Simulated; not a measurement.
Mg: from pressures at one cell to lattice constants

Space group Im-3m (No. 229). a = 3.584 Å, b = 3.584 Å, c = 3.584 Å, α = 90.00°, β = 90.00°, γ = 90.00°
```csv
atom,site,symmetry,x,y,z
Mg,2a,m-3m,0.0000,0.0000,0.0000
```

The runs use the primitive cell with vectors (-1.792, 1.792, 1.792), (1.792, -1.792, 1.792), (1.792, 1.792, -1.792) Å, to which the k mesh refers.

The structure comes from a relaxation in the same program, started in the bcc type, and has space group Im-3m. Whether it is a known phase or the ground state wasn't checked.

All-electron LAPW, scalar-relativistic.

Settings: a Γ-centred 13×13×13 k mesh, Fermi–Dirac smearing of 0.05 eV, basis error target 0.25 meV/atom, no spin polarisation.

With PBE, a Birch–Murnaghan fit over five volumes gives V0 = 23.00 Å³/atom, B0 = 34.5 GPa and B0′ = 3.98. At the listed cell (23.01 Å³/atom) the functionals give these pressures:

```
functional  P (GPa)
       PBE    -0.02
       LDA    -2.01
    PBEsol    -0.70
    r²SCAN    -0.76
```

Task: Taking the stiffness at this cell, B = B0 + B0′P = 34.4 GPa, to hold for all functionals, estimate each one's zero-pressure volume for this shape.

Result: Murnaghan's form from the cell, V0 = V (1 − B0′P/B)^(−1/B0′), gives LDA 21.84, PBEsol 22.57, r²SCAN 22.53 Å³/atom, against 23.00 for PBE; in length, LDA -1.7 %, PBEsol -0.6 %, r²SCAN -0.7 % from PBE. Each functional's own stiffness differs, by 20 to 30 % at times, and the shifts of volume are uncertain by as much.

Timing: 8 timed runs behind this took 1.7 to 2.9 s of wall time each (median 2 s), on one thread (processor not recorded). The program was a development build.
